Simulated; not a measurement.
Theory: DFT PBE, scalar-relativistic, plane waves, PAW. Settings: cutoff 420 eV, Γ-centred meshes spaced at most about 0.3 Å⁻¹, and about 0.25 Å⁻¹ or finer for metals (2π included), Gaussian smearing. No spin polarisation.

These are static total energies at zero pressure.

Two forms of Rb3NaO2 were relaxed alike.

A.

```
Rb Na O
1.0
     6.21577    0.00000    0.00000
     0.00000    4.17089    0.00000
    -0.92166    0.00000    6.21374
Rb Na O
3 1 2
Direct
  0.41876 0.50000 0.50549
  0.60458 0.00000 0.06330
  0.97541 0.00000 0.69045
  0.04172 0.50000 0.12940
  0.18025 0.00000 0.27192
  0.75379 0.50000 0.84173
```

B.

```
Rb Na O
1.0
    -2.95522    2.95522    4.92253
     2.95522   -2.95522    4.92253
     2.95522    2.95522   -4.92253
Rb Na O
3 1 2
Direct
  0.50000 0.50000 0.00000
  0.75000 0.25000 0.50000
  0.25000 0.75000 0.50000
  0.00000 0.00000 0.00000
  0.22035 0.22035 0.00000
  0.77965 0.77965 0.00000
```

Question: Which would you expect to be lower, and how large is the difference?

Answer: A is lower, by 97 meV/atom. A has space group Pm (No. 6), 26.8 Å³/atom and a gap of 0.61 eV on its mesh; B has space group I4/mmm (No. 139), 28.7 Å³/atom and no gap. Counting O atoms around Na and Rb (those within 1.25 times the shortest such distance or 1.15 times the sum of covalent radii; a plus sign parts nearer from farther groups; a slash parts the counts of unlike sites), A has Rb 2+1/3, Na 3 and B has Rb 2/4, Na 2. The denser one is the lower, and pressure would at first widen the difference. Both come from invented guesses.

Kohn–Sham gaps at this level usually fall short of measured ones. A magnetic state wasn't ruled out in cells without spin, among them I4/mmm. Cells relaxed within their symmetry can be saddle points.
